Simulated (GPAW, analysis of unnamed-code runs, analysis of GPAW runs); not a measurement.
# Charge-transition level of substitutional Se in Si (PBE) (GPAW), part 5 of 6

How near does this set-up come to the measured charge-transition level? Subject: substitutional Se in Si. Set-up: PBE, plane waves 500 eV, 64-site cell, PBE lattice, k: the zone centre alone then 2x2x2 shifted, symmetric start, dielectric constants 11.7 and 11.7 (handbook). The model is a cell of 64 host atoms with 1 Si taken out and 1 Se put in. The level is the Fermi energy at which two charge states have equal formation energy, after a correction for the images of the charge. Another start tests whether the structure found is the lowest.

GPAW 26.7.0; PBE, plane waves 500 eV, 64-site cell, PBE lattice, k: the zone centre alone then 2x2x2 shifted, symmetric start, dielectric constants 11.7 and 11.7 (handbook).

So far: Starting point; Relaxation, charge +2; Single point, charge +2; Relaxation, charge +1; Single point, charge +1.

## 6. Relaxation, charge 0

Level of this step: GPAW plane-wave PAW DFT, PBE; relaxation of all atoms of a defect supercell (GPAW).

The input, run.py:

```python
import numpy as np
from ase.io import read, write
from ase.parallel import parprint, world
from gpaw import GPAW, PW
from ase.optimize import BFGS

atoms = read('POSCAR')
calc = GPAW(mode=PW(500),
            xc='PBE',
            kpts={'size': (1, 1, 1), 'gamma': True},
            occupations={'name': 'fermi-dirac', 'width': 0.01},
            nbands=137,
            convergence={'density': 1e-05, 'forces': 0.001},
            maxiter=150,
            symmetry='off',
            txt='gpaw.txt')
atoms.calc = calc
opt = BFGS(atoms, trajectory='relax.traj', logfile='-')
done = opt.run(fmax=0.02, steps=80)
parprint('Converged:', done)
energy = atoms.get_potential_energy()
forces = atoms.get_forces()
parprint(f'Energy: {energy:.6f} eV, largest force {np.linalg.norm(forces, axis=1).max():.4f} eV/A')
calc.write('gs.gpw')
write('final.xyz', atoms)
for s in range(calc.get_number_of_spins()):
    parprint('Levels (eV), spin', s, calc.get_eigenvalues(kpt=0, spin=s)[-16:].round(3))
```

The input, POSCAR:

```
Si Se Si
 1.0000000000000000
    10.9496899409217718    0.0000000000000009    0.0000000000000000
    -0.0000000000000036   10.9496899409217754    0.0000000000000000
     0.0000000000000000    0.0000000000000009   10.9496899409217718
 Si  Se  Si 
   7   1  56
Direct
  0.0000000004355884  0.0000000004355882  0.2500000004355883
  0.0000000004355884  0.2500000004355882  0.0000000004355883
[... 1 atom line left out ...]
  0.2500000004355884  0.2500000004355882  0.2500000004355883
  0.1250000001967486  0.1250000001967483  0.3750000001967486
  0.1250000001967486  0.3750000001967483  0.1250000001967486
  0.3750000001967486  0.1250000001967483  0.1250000001967486
  0.3750000001967486  0.3750000001967483  0.3750000001967486
[... 5 atom lines left out ...]
  0.1250000001967486  0.3750000001967483  0.6250000001967486
[... 12 atom lines left out ...]
  0.2500000004355884  0.5000000004355882  0.5000000004355882
[... 10 atom lines left out ...]
  0.6250000001967486  0.3750000001967482  0.1250000001967486
[... 3 atom lines left out ...]
  0.5000000004355883  0.2500000004355882  0.5000000004355882
[... 3 atom lines left out ...]
  0.6250000001967486  0.3750000001967482  0.6250000001967486
[... 2 atom lines left out ...]
  0.5000000004355883  0.5000000004355881  0.2500000004355883
[... 3 atom lines left out ...]
  0.6250000001967486  0.6250000001967482  0.3750000001967486
[... 10 atom lines left out ...]
  0.8750000001967486  0.8750000001967484  0.8750000001967486
```

The run is started by

```bash
$ OMP_NUM_THREADS=1 mpirun -n 4 gpaw python run.py > stdout
```

Output:

```text
__  _  _
 | _ |_)|_||  |
 |__||  | ||/\| - 26.7.0

Input parameters:
  mode=PW(ecut=500.0),
  convergence={'density': 1e-05, 'forces': 0.001},
  kpts=MonkhorstPack(size=(1, 1, 1), gamma=True),
  maxiter=150,
  nbands=137,
  occupations=Occupations(name='fermi-dirac', width=0.01),
  symmetry=Symmetry(point_group=False, time_reversal=False),
  xc=XC(name='PBE')

Diagonalizing LCAO Hamiltonian
Converting LCAO to pw mode

                       Si           Si
              Si            Si
                   Si           Si
                Si Si        Si  Si
          Si            Si
           Si  Si    Si Si   Si   Si
            SSi          SSi
       Si        Si Si Si     Si    Si
              Si  Si        Si Si
         Si        Si Si        Si
              SiSi Se      SiSi  Si
          SSi           Si
            Si Si    Si  Si  Si   Si
             Si           Si
       Si        Si Si        Si
                  Si           Si
         Si           Si
              Si           Si

Atoms  # Å, Bohr magnetons
|    | symbol |        x |        y |        z |    initial magnetic moments |
|----|--------|----------|----------|----------|-----------------------------|
|  0 |     Si | 0.000000 | 0.000000 | 2.737422 | ( 0.0000,  0.0000,  0.0000) |
|  1 |     Si | 0.000000 | 2.737422 | 0.000000 | ( 0.0000,  0.0000,  0.0000) |
|  2 |     Si | 2.737422 | 0.000000 | 0.000000 | ( 0.0000,  0.0000,  0.0000) |
|  3 |     Si | 2.737422 | 2.737422 | 2.737422 | ( 0.0000,  0.0000,  0.0000) |
|  4 |     Si | 1.368711 | 1.368711 | 4.106134 | ( 0.0000,  0.0000,  0.0000) |
|  5 |     Si | 1.368711 | 4.106134 | 1.368711 | ( 0.0000,  0.0000,  0.0000) |
|  6 |     Si | 4.106134 | 1.368711 | 1.368711 | ( 0.0000,  0.0000,  0.0000) |
|  7 |     Se | 4.106134 | 4.106134 | 4.106134 | ( 0.0000,  0.0000,  0.0000) |
|  8 |     Si | 0.000000 | 0.000000 | 8.212267 | ( 0.0000,  0.0000,  0.0000) |
|  9 |     Si | 0.000000 | 2.737422 | 5.474845 | ( 0.0000,  0.0000,  0.0000) |
| 10 |     Si | 2.737422 | 0.000000 | 5.474845 | ( 0.0000,  0.0000,  0.0000) |
| 11 |     Si | 2.737422 | 2.737422 | 8.212267 | ( 0.0000,  0.0000,  0.0000) |
| 12 |     Si | 1.368711 | 1.368711 | 9.580979 | ( 0.0000,  0.0000,  0.0000) |
| 13 |     Si | 1.368711 | 4.106134 | 6.843556 | ( 0.0000,  0.0000,  0.0000) |
| 14 |     Si | 4.106134 | 1.368711 | 6.843556 | ( 0.0000,  0.0000,  0.0000) |
| 15 |     Si | 4.106134 | 4.106134 | 9.580979 | ( 0.0000,  0.0000,  0.0000) |
| 16 |     Si | 0.000000 | 5.474845 | 2.737422 | ( 0.0000,  0.0000,  0.0000) |
[...]
Unit cell  # Å
| periodic |         x |         y |         z |   lengths |    angles |
|----------|-----------|-----------|-----------|-----------|-----------|
|      yes | 10.949690 |  0.000000 |  0.000000 | 10.949690 | 90.000000 |
|      yes | -0.000000 | 10.949690 |  0.000000 | 10.949690 | 90.000000 |
|      yes |  0.000000 |  0.000000 | 10.949690 | 10.949690 | 90.000000 |

Number of symmetries: 1
Symmetry operations  # r_c * U_cc + t_c -> r_c
|   | kind |            matrix            |
|---|------|------------------------------|
| 0 |  E   |  1, 0, 0,  0, 1, 0,  0, 0, 1 |

BZ-sampling:
  Number of BZ points: 1
  Number of IBZ points: 1

  Monkhorst-Pack size: [1, 1, 1]
  Monkhorst-Pack shift: [0, 0, 0]

K-points  # in reciprocal-cell coordinates
|   |                                coordinates |     weight |
|---|--------------------------------------------|------------|
| 0 | (  0.00000000,   0.00000000,   0.00000000) | 1.00000000 |

Plane wave coefficients: 16686
Cutoff: 500.0 eV

Spin-components: 1 (collinear spins)
Bands:           137
Projectors:      320
Spin-degeneracy: 2
Datatype:        float64

Density:
  Valence electrons: 258.0
  Components: 1
  Grid points: [60 60 60]
  Charge: 0.0  # |e|

Potential:
  Grid points: [60 60 60]

species:
  Si:
    name:    Silicon
    Z:       14.0
    valence: 4
    core:    10
    charge:  0.0  # [|e|]
    compensation charges:
      type: gauss
      rc: 0.33  # [Å]
      lmax: 2
    cutoffs:
      filter: 1.86  # [Å]
      core: 2.06  # [Å]
    projectors
    | kind |    occ | energy [eV] | rcut [Å] |
    |------|--------|-------------|----------|
    |   3s |  2.000 |     -10.812 |    1.058 |
    |   3p |  2.000 |      -4.081 |    1.058 |
    |    s |        |      16.399 |    1.058 |
    |    p |        |      23.130 |    1.058 |
    |    d |        |       0.000 |    1.058 |

    Using partial waves for Si as LCAO basis

  Se:
    name:    Selenium
    Z:       34.0
    valence: 6
    core:    28
    charge:  0.0  # [|e|]
    compensation charges:
      type: gauss
      rc: 0.27  # [Å]
      lmax: 2
    cutoffs:
      filter: 1.77  # [Å]
      core: 2.67  # [Å]
    projectors
    | kind |    occ | energy [eV] | rcut [Å] |
    |------|--------|-------------|----------|
    |   4s |  2.000 |     -17.277 |    0.847 |
    |   4p |  4.000 |      -6.512 |    1.005 |
    |    s |        |       9.935 |    0.847 |
    |    p |        |      20.699 |    1.005 |
    |    d |        |       0.000 |    0.847 |

    Using partial waves for Se as LCAO basis

Reference energy: -562943.219895  # eV

eigensolver:
  PPCG
  Converge bands: occupied
  niter=2

density mixing:
  MSR1-Mixer
  Pratt-step length: 0.05
  Maximum mixing coefficient: 0.75
  Old densities: 10
  SVD Regularization: 0.005
  Good broyden scale: 1.0
  Trust region scale: 1.0
  Backstep threshold: 4.0
  History deletion threshold: 6.0
  Fourier metric: weight=20.0, sigma=0.015

occupation numbers:
  Fermi-Dirac:
    width: 0.0100  # eV

poisson solver:
  ecut: 4000.0  # eV

xc functional:
  name: PBE with 2 nearest neighbor stencil

convergence criteria:
- Maximum integral of absolute [dens]ity change: 1e-05 electrons / valence electron
- Maximum change in the atomic [forces] across last 2 cycles: 0.001 eV/Ang OR
Maximum error relative to the maximum force is below inf
- Maximum [total energy] change in last 3 cyles: 0.0005 eV / valence electron
- Maximum integral of absolute [eigenst]ate change: 4e-08 eV^2 / valence electron
maximum number of iterations: 150

SCF iterations
|iter     | |      energy | eigst |  dens |force |
|---------|-|-------------|-------|-------|------|
|iter:   1| | -339.677632 | -0.05 |       |      |
|iter:   2| | -339.290714 | -2.07 | -0.80 |      |
|iter:   3| | -337.717174 | -1.45 | -0.82 |      |
|iter:   4| | -342.997019 | -0.70 | -1.40 |      |
|iter:   5| | -335.686875 | -0.98 | -1.24 |      |
|iter:   6| | -335.787591 | -2.71 | -1.99 |      |
[...]
Si  Si    Si Si   Si   Si
            SSi          SSi
       Si        Si Si Si     Si    Si
              Si  Si        Si Si
         Si        Si Si        Si
              SiSi Se      SiSi  Si
          SSi           Si
            Si       Si  Si  Si   Si
             SiSi         Si
       Si        Si Si        Si
[...]
Si           Si

Atoms  # Å, Bohr magnetons
|    | symbol |         x |         y |         z |    initial magnetic moments |
|----|--------|-----------|-----------|-----------|-----------------------------|
[...]
|  7 |     Se |  4.106139 |  4.106132 |  4.106137 | ( 0.0000,  0.0000,  0.0000) |
[...]
Unit cell  # Å
| periodic |         x |         y |         z |   lengths |    angles |
|----------|-----------|-----------|-----------|-----------|-----------|
|      yes | 10.949690 |  0.000000 |  0.000000 | 10.949690 | 90.000000 |
|      yes | -0.000000 | 10.949690 |  0.000000 | 10.949690 | 90.000000 |
|      yes |  0.000000 |  0.000000 | 10.949690 | 10.949690 | 90.000000 |

convergence criteria:
- Maximum integral of absolute [dens]ity change: 1e-05 electrons / valence electron
- Maximum change in the atomic [forces] across last 2 cycles: 0.001 eV/Ang OR
Maximum error relative to the maximum force is below inf
- Maximum [total energy] change in last 3 cyles: 0.0005 eV / valence electron
- Maximum integral of absolute [eigenst]ate change: 4e-08 eV^2 / valence electron
maximum number of iterations: 150

SCF iterations
|iter     | |      energy | eigst |  dens |force |
|---------|-|-------------|-------|-------|------|
|iter:   1| | -336.659594c| -4.99 |       |      |
|iter:   2| | -336.659334c| -6.34 | -3.28 |      |
|iter:   3| | -336.659024c| -5.49 | -3.37 |      |
|iter:   4| | -336.658993c| -6.53 | -3.71 |      |
|iter:   5| | -336.658987c| -7.15 | -4.00 |      |
|iter:   6| | -336.658987c| -7.51c| -4.29 |      |
|iter:   7| | -336.658987c| -7.98c| -4.69 |      |
|iter:   8| | -336.658987c| -8.52c| -5.19c|-1.59 |
|iter:   9| | -336.658987c| -8.86c| -5.62c|-3.79c|

Converged in 9 steps
Energy contributions relative to reference atoms: (reference = -562943.219895)

Energy contributions:
  Kinetic:         449.144652
  Coulomb:        -390.506162
  Zero:             -0.753290
  External:          0.000000
  Xc:             -394.544187
  Entropy:          -0.000000
  Spinorbit:         0.000000
  ----------------------------
  Free energy:    -336.658987
  Extrapolated:   -336.658987

dipole moment: (-94.937581, -94.937500, -94.938014)  # |e|*Ang

Fermi level: 5.599
Eigenvalues  # (at kpt = [0.000, 0.000, 0.000])
| band index |      eig [eV] | occ [0-2] |
|------------|---------------|-----------|
[...]
|        ... |               |           |
[...]
Gap: 0.633 eV
Transition (v -> c):
  (s=0, k=0, n=128, [0.00, 0.00, 0.00]) -> (s=0, k=0, n=129, [0.00, 0.00, 0.00])
No difference between direct/indirect transitions

Forces  # eV/Ang
|        x |        y |        z |
|----------|----------|----------|
[...]
Si           Si
              Si            Si
                   Si           Si
                Si Si        Si  Si
          Si            Si
           Si  Si    Si Si   Si   Si
            SSi          SSi
       Si        Si Si Si     Si    Si
              Si  Si        Si Si
         Si        Si Si        Si
              SiSi Se      SiSi  Si
          SSi           Si
            Si       Si  Si  Si   Si
             SiSi         Si
       Si        Si Si        Si
                  Si           Si
         Si           Si
              Si           Si

Atoms  # Å, Bohr magnetons
|    | symbol |         x |         y |         z |    initial magnetic moments |
|----|--------|-----------|-----------|-----------|-----------------------------|
[...]
|  7 |     Se |  4.106138 |  4.106132 |  4.106135 | ( 0.0000,  0.0000,  0.0000) |
[...]
| 56 |     Si |  5.478261 |  5.478260 |  8.214268 | ( 0.0000,  0.0000,  0.0000) |
| 57 |     Si |  5.478262 |  8.214270 |  5.478264 | ( 0.0000,  0.0000,  0.0000) |
| 58 |     Si |  8.214270 |  5.478260 |  5.478264 | ( 0.0000,  0.0000,  0.0000) |
| 59 |     Si |  8.208896 |  8.208896 |  8.208895 | ( 0.0000,  0.0000,  0.0000) |
| 60 |     Si |  6.841959 |  6.841959 |  9.588454 | ( 0.0000,  0.0000,  0.0000) |
| 61 |     Si |  6.841958 |  9.588456 |  6.841964 | ( 0.0000,  0.0000,  0.0000) |
| 62 |     Si |  9.588456 |  6.841958 |  6.841963 | ( 0.0000,  0.0000,  0.0000) |
| 63 |     Si |  9.580978 |  9.580979 |  9.580980 | ( 0.0000,  0.0000,  0.0000) |

Unit cell  # Å
| periodic |         x |         y |         z |   lengths |    angles |
|----------|-----------|-----------|-----------|-----------|-----------|
|      yes | 10.949690 |  0.000000 |  0.000000 | 10.949690 | 90.000000 |
|      yes | -0.000000 | 10.949690 |  0.000000 | 10.949690 | 90.000000 |
|      yes |  0.000000 |  0.000000 | 10.949690 | 10.949690 | 90.000000 |

convergence criteria:
- Maximum integral of absolute [dens]ity change: 1e-05 electrons / valence electron
- Maximum change in the atomic [forces] across last 2 cycles: 0.001 eV/Ang OR
Maximum error relative to the maximum force is below inf
- Maximum [total energy] change in last 3 cyles: 0.0005 eV / valence electron
- Maximum integral of absolute [eigenst]ate change: 4e-08 eV^2 / valence electron
maximum number of iterations: 150

SCF iterations
|iter     | |      energy | eigst |  dens |force |
|---------|-|-------------|-------|-------|------|
|iter:   1| | -336.659642c| -5.30 |       |      |
|iter:   2| | -336.659519c| -6.65 | -3.44 |      |
|iter:   3| | -336.659370c| -5.79 | -3.53 |      |
|iter:   4| | -336.659358c| -6.86 | -3.92 |      |
|iter:   5| | -336.659355c| -7.55c| -4.18 |      |
|iter:   6| | -336.659355c| -7.86c| -4.44 |      |
|iter:   7| | -336.659355c| -8.33c| -4.83 |      |
|iter:   8| | -336.659355c| -8.82c| -5.44c|-1.78 |
|iter:   9| | -336.659355c| -9.12c| -5.86c|-3.70c|

Converged in 9 steps
Energy contributions relative to reference atoms: (reference = -562943.219895)

Energy contributions:
  Kinetic:         449.196510
  Coulomb:        -390.551539
  Zero:             -0.753328
  External:          0.000000
  Xc:             -394.550998
  Entropy:          -0.000000
  Spinorbit:         0.000000
  ----------------------------
  Free energy:    -336.659355
  Extrapolated:   -336.659355

dipole moment: (-95.003382, -95.003288, -95.003643)  # |e|*Ang

Fermi level: 5.599
Eigenvalues  # (at kpt = [0.000, 0.000, 0.000])
| band index |      eig [eV] | occ [0-2] |
|------------|---------------|-----------|
[...]
|        ... |               |           |
[...]
|        129 |         5.873 |     0.000 |
|        130 |         5.873 |     0.000 |
|        131 |         5.873 |     0.000 |
|        132 |         5.960 |     0.000 |
|        133 |         5.960 |     0.000 |
|        134 |         6.125 |     0.000 |
|        135 |         6.212 |     0.000 |
|        136 |         6.212 |     0.000 |

Gap: 0.635 eV
Transition (v -> c):
  (s=0, k=0, n=128, [0.00, 0.00, 0.00]) -> (s=0, k=0, n=129, [0.00, 0.00, 0.00])
No difference between direct/indirect transitions

Forces  # eV/Ang
|        x |        y |        z |
|----------|----------|----------|
[...]
| -0.00024 | -0.00025 | -0.00246 |  # Si  56
| -0.00024 | -0.00248 | -0.00028 |  # Si  57
| -0.00250 | -0.00025 | -0.00028 |  # Si  58
| -0.00191 | -0.00190 | -0.00188 |  # Si  59
|  0.01269 |  0.01268 | -0.00457 |  # Si  60
|  0.01269 | -0.00456 |  0.01267 |  # Si  61
| -0.00458 |  0.01269 |  0.01268 |  # Si  62
| -0.00000 | -0.00000 |  0.00001 |  # Si  63

# Writing to gs.gpw (mode='')
```

Step by step:

```
step  energy less that of the first step (eV)
   0                                   0.0000
   1                                  -0.2606
   2                                  -0.7568
   3                                  -0.7938
   4                                  -0.8239
   5                                  -0.8403
   6                                  -0.8486
   7                                  -0.8520
   8                                  -0.8537
   9                                  -0.8545
  10                                  -0.8549
```

The atoms that moved most (Å):

```
atom      dx      dy      dz  length
Si42   0.125  -0.125   0.125   0.216
Si27  -0.125   0.125   0.125   0.216
Si49   0.125   0.125  -0.125   0.216
 Si4  -0.125  -0.125  -0.125   0.216
Si37   0.015  -0.015  -0.013   0.025
Si21  -0.015   0.015  -0.013   0.025
 Si5  -0.015  -0.015   0.012   0.025
Si53   0.015   0.015   0.012   0.025
```

Neighbours of Se8 at the end:

```
atom  distance (Å)
Si49         2.587
 Si4         2.587
Si42         2.587
Si27         2.587
Si46         3.893
Si38         3.893
Si15         3.893
 Si7         3.893
Si53         3.893
Si37         3.893
Si31         3.893
Si23         3.893
Si14         3.893
 Si6         3.893
 Si5         3.893
Si21         3.893
```

First to last step the energy falls by 0.855 eV; the largest move, 0.22 Å, is that of Si42 and 3 other atoms alike.

(Part 5 of 6 ends here.)

[Logs are printed without paths, hosts, clocks, repeated set-up lines and the standing remarks that a program may print on its own settings, such as how far it seeks lower states.]

[Hosts, paths, dates, database ids (printed as entryN), source tags and the programs' standing remarks are cut or masked in the printed files.]

[For some hosts the program warned that the k-mesh of the response run may be too coarse for force constants and the static dielectric constant; such warnings are not shown here.]
